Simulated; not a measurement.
Theory: DFT PBE, scalar-relativistic, plane waves, PAW. Settings: cutoff 420 eV, Γ-centred meshes spaced at most about 0.3 Å⁻¹, and about 0.25 Å⁻¹ or finer for metals (2π included), Gaussian smearing. No spin polarisation.

Each guess is relaxed in cell and atoms at zero pressure, on a coarse mesh first where it starts far from rest and then on a converged one. The steps can't lower the symmetry of the start, but it can rise. Energies are static (0 K, no zero-point motion).

Two unrelaxed guesses for Li3SiS6:

A.

```
Li Si S
1.0
    -3.73687    3.73687    3.73687
     3.73687   -3.73687    3.73687
     3.73687    3.73687   -3.73687
Li Si S
3 1 6
Direct
  0.00000 0.50000 0.50000
  0.50000 0.00000 0.50000
  0.50000 0.50000 0.00000
  0.00000 0.00000 0.00000
  0.50000 0.75000 0.25000
  0.50000 0.25000 0.75000
  0.25000 0.50000 0.75000
  0.75000 0.50000 0.25000
  0.75000 0.25000 0.50000
  0.25000 0.75000 0.50000
```

B.

```
Li Si S
1.0
     0.00000    4.56962    4.56962
     4.56962    0.00000    4.56962
     4.56962    4.56962    0.00000
Li Si S
3 1 6
Cartesian
  2.2848 2.2848 2.2848
  6.8544 6.8544 6.8544
  4.5696 4.5696 4.5696
  0.0000 0.0000 0.0000
  2.1116 4.5696 4.5696
  7.0276 4.5696 4.5696
  4.5696 2.1116 4.5696
  4.5696 7.0276 4.5696
  4.5696 4.5696 2.1116
  4.5696 4.5696 7.0276
```

Question: Do they relax into the same structure? If not, which is lower?

Answer: No. B ends lower, by 1.08 eV/atom. A: Im-3m at 20.9 Å³/atom → Im-3m at 33.1 Å³/atom; B: Fm-3m at 19.1 Å³/atom → Fm-3m at 19.8 Å³/atom. The shortest distance is 2.18 Å (Li–S) in the end of A and 2.20 Å (Si–S) in the end of B. End of A. Conventional cell: a = 8.711 Å. Around Li lie 4 S at 2.18 Å, 2 Si at 4.36 Å and 4 Li at 4.36 Å; Si is surrounded by 6 Li at 4.36 Å (long contacts); S has 2 Li at 2.18 Å, 4 S at 3.08 Å, 2 S at 4.36 Å, 4 Li at 4.87 Å and 4 Si at 4.87 Å. End of B. Conventional cell: a = 9.257 Å. Around Li on a site of symmetry -43m lie 12 S at 3.27 Å (long contacts); around Si lie 6 S at 2.20 Å; S has 1 Si at 2.20 Å, 1 Li at 2.42 Å, 4 S at 3.12 Å and 4 Li at 3.27 Å; 1 more site not described.

Ends held by symmetry can be saddle points. In Fm-3m, Im-3m an odd number of electrons in the primitive cell allows no gap without spin; a larger cell or a magnetic state could open one.
